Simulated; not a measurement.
**SrZrO2: start and end of a relaxation**

The cell of SrZrO2 is invented: random cell by space group and Wyckoff sites (P6mm, No. 183). Its size is a rough estimate.

start.cif

```cif
data_structure
_symmetry_space_group_name_H-M 'P6mm'
_symmetry_Int_Tables_number 183
_cell_length_a 3.5389
_cell_length_b 3.5389
_cell_length_c 6.8455
_cell_angle_alpha 90.000
_cell_angle_beta 90.000
_cell_angle_gamma 120.000
_cell_volume 74.25
loop_
_atom_site_label
_atom_site_type_symbol
_atom_site_symmetry_multiplicity
_atom_site_Wyckoff_symbol
_atom_site_fract_x
_atom_site_fract_y
_atom_site_fract_z
_atom_site_occupancy
Sr1 Sr 1 a 0.00000 0.00000 0.06631 1
Zr1 Zr 1 a 0.00000 0.00000 0.53179 1
O1 O 2 b 0.33333 0.66667 0.02295 1
```

All numbers below come from an electronic-structure code, DFT PBE, scalar-relativistic, plane waves, PAW. Cutoff 420 eV, Gaussian smearing, Γ-centred meshes. Cell and atoms relax first on a coarse mesh and then on a finer one. In between, the cell is made exact in the group found at 0.06 Å. In metals the finer mesh still leaves noise of several meV/atom or more. The steps can't lower the symmetry of their start. No spin polarisation in the relaxation; trial moments died out in a coarse test.

end.cif

```cif
data_structure
_symmetry_space_group_name_H-M 'P6mm'
_symmetry_Int_Tables_number 183
_cell_length_a 3.7673
_cell_length_b 3.7673
_cell_length_c 6.5733
_cell_angle_alpha 90.000
_cell_angle_beta 90.000
_cell_angle_gamma 120.000
_cell_volume 80.79
loop_
_atom_site_label
_atom_site_type_symbol
_atom_site_symmetry_multiplicity
_atom_site_Wyckoff_symbol
_atom_site_fract_x
_atom_site_fract_y
_atom_site_fract_z
_atom_site_occupancy
Sr1 Sr 1 a 0.00000 0.00000 0.19582 1
Zr1 Zr 1 a 0.00000 0.00000 0.75590 1
O1 O 2 b 0.33333 0.66667 0.84614 1
```

The symmetry stays P6mm (No. 183). The volume per atom grows by 8.8 %, from 18.6 to 20.2 Å³. The shortest distance goes from 2.04 Å (O–O) to 2.18 Å (O–O). The energy falls by about 2.4 eV/atom (the start's value is from the coarse mesh). The end is written in a standard setting, so origin, axes and order of atoms can differ from the start's.

| Property | Result |
| --- | --- |
| Volume per atom | 20.20 Å³ |
| Density | 4.33 g/cm³ |
| Formation energy | −1.36 eV/atom |
| Gap on the 12×12×8 mesh of the 4-atom cell | 0 eV (a metal) |

The zero of energy is the elements' standard structures at the same level (O₂ as a molecule); no fitted shifts are applied.

The last run used Gaussian smearing of 0.10 eV. Symmetry constrained the relaxation, so the result can be a saddle point. In all, the 3 runs took 3.3 min on 1 thread of Arm Neoverse V1, with other jobs on the host. Another cell of SrZrO2 relaxed alike, in P4/mmm, lies 1.29 eV/atom lower, so this cell isn't the stable form at this level.
